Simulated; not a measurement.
Level of theory: DFT PBE, scalar-relativistic, plane waves, PAW. Cutoff 420 eV, Γ-centred meshes of about 0.25 Å⁻¹ or finer for metals and 0.3 Å⁻¹ for insulators (2π included), Gaussian smearing. No spin polarisation.

This relaxed B6N cell comes from a structure search over trial cells.

Space group R-3m:H (No. 166). a = 5.442 Å, b = 5.442 Å, c = 12.229 Å, α = 90.00°, β = 90.00°, γ = 120.00°
| atom | site | symmetry | x | y | z |
| --- | --- | --- | --- | --- | --- |
| B | 18h | .m | 0.6451 | 0.8225 | 0.0259 |
| B | 18h | .m | 0.2219 | 0.7781 | 0.7791 |
| N | 6c | 3m | 0.3333 | 0.6667 | 0.0396 |

Question: Is it a true minimum?

Answer: As far as tested, yes. The phonons on a 2×2×2 q mesh of the computed 14-atom cell show no imaginary mode. (Phonon run: 6×6×6 k mesh, Gaussian smearing of 0.10 eV.) After random moves of the atoms it relaxes back. The optical modes at Γ run from 400 to 1146 cm⁻¹, and the highest mode on the mesh lies at 1163 cm⁻¹. Around B on its first site lie 1 N at 1.48 Å and 5 B at 1.79–1.81 Å; around B on its second site lie 1 B at 1.69 Å and 5 B at 1.80–1.82 Å; N has 3 B at 1.48 Å.

Phonons of metals hang on the k mesh and the smearing.

Wall-clock times, where recorded: PBE cell relaxation (14 atoms), 68 s on one thread; PBE phonon run, 16 min on 3 threads. They ran on Intel Xeon at 2.5 GHz (Skylake/Cascade Lake). The times give a sense of scale, and aren't a controlled comparison. The hosts were shared with other jobs. The program was a development build.
